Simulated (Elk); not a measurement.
## A metal with nuclear charge 19.32 (K–Ca)

In a virtual crystal each site holds one averaged atom with a fractional nuclear charge, a model of a random alloy or of doping without local disorder.

Elk 11.2.3 (with local patches), all-electron APW+lo, PBEsol, scalar-relativistic bands, R·Kmax = 7.5, lmax = 8, energies extrapolated to zero smearing, Fermi–Dirac smearing of 0.082 eV, spheres of 2.60 bohr, meshes bcc 11×11×11, fcc 11×11×11, hcp 10×10×6; all structures at 56.00 Å³/atom, hcp at c/a = 1.62. For eight real non-magnetic metals such differences agreed with a second LAPW code within 2 meV/atom on the same meshes, but the meshes themselves leave up to 10 meV/atom. N(EF) comes from the interpolated density of states. The volume was set, not relaxed.

| structure | E − E(bcc, no spin) (meV/atom) | N(EF), interpolated DOS (states/eV/atom) |
| --- | --- | --- |
| bcc | 0.0 | ? |
| fcc | -3.9 | 0.87 |
| hcp | -1.0 | 0.87 |

**Question.** Give the missing entry: row "bcc", column "N(EF), interpolated DOS (states/eV/atom)".

**Answer.** 0.90.

Run times: 3 timed runs behind this took 14 to 44 s of wall time each, on one thread of Arm Neoverse N1. Launch command: `OMP_NUM_THREADS=1 elk`. The hosts were shared with other jobs, which can slow a run.
